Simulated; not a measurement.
**SiTe: convergence with k mesh**

Input of the first run (k mesh 3 × 3 × 2); the others differ in this setting and in those tied to it:

The input input.yaml:

```yaml
crystal:
  lattice:
    - [3.71433588, 0.0, 0.0]
    - [-1.85716794, 3.21670923, 0.0]
    - [0.0, 0.0, 4.97637256]
  atoms:
    - { symbol: Si, position: [-0.007981, -0.0077, 0.502713] }
    - { symbol: Te, position: [0.000331, -0.012058, 0.002414] }
hamiltonian:
  xc: pbe
  pseudopotentials: { kind: nc, accuracy: standard }
kpoints:
  mp_grid: { grid: [3, 3, 2] }
scf:
  occupations: { method: cold, width: 0.1 }
output:
  forces: true
  stress: true
  eigenvalues: true
```

Potentials or basis: PseudoDojo standard (PBE files).

Run with:

```console
$ dft run input.yaml --threads 2 --pin off --max-ram 5632MiB --backend cpu --events-out ev --progress --plain --runs-dir out
```

The cell isn't the ideal one: atoms moved at random, drawn with an rms of 0.05 Å.

The cell was built by a generator and needn't be a form met in nature.

Hardware: 2 threads of Intel(R) Xeon(R) Platinum 8488C (Sapphire Rapids) (shared host).

```
     k mesh  energy less the tightest run, at zero smearing (meV/atom)  pressure (GPa)  largest force (eV/Å)  SCF cycles  CPU time (s)  peak memory (GiB)
  3 × 3 × 2                                                    -140.32           -0.64                 0.075           8           2.8               0.41
  4 × 4 × 3                                                     167.19            2.46                 0.060           9           6.5               0.41
  5 × 5 × 3                                                     121.97            2.72                 0.055           9           8.3               0.46
  6 × 6 × 4                                                     -65.79            2.31                 0.021           8            19               0.54
  7 × 7 × 5                                                     -19.42            0.60                 0.066           8            25               0.63
  9 × 9 × 6                                                      21.03            1.08                 0.062           8            48               0.88
11 × 11 × 8                                                     -19.62            1.24                 0.054           8            99                1.4
14 × 14 × 9                                                       0.00            0.93                 0.058           8           160                2.2
```

Against the tightest run, the largest force stays within 0.005 eV/Å from 9 × 9 × 6 on. Not settled before the last step: the energy (to 1 meV/atom), the pressure (to 0.1 GPa). Meshes of other sizes hit other points, so gaps and Fermi surfaces needn't settle smoothly. The tightest run that finished is the yardstick and may itself not be fully converged.

Spin-orbit coupling is left out, which matters for the levels of Te.
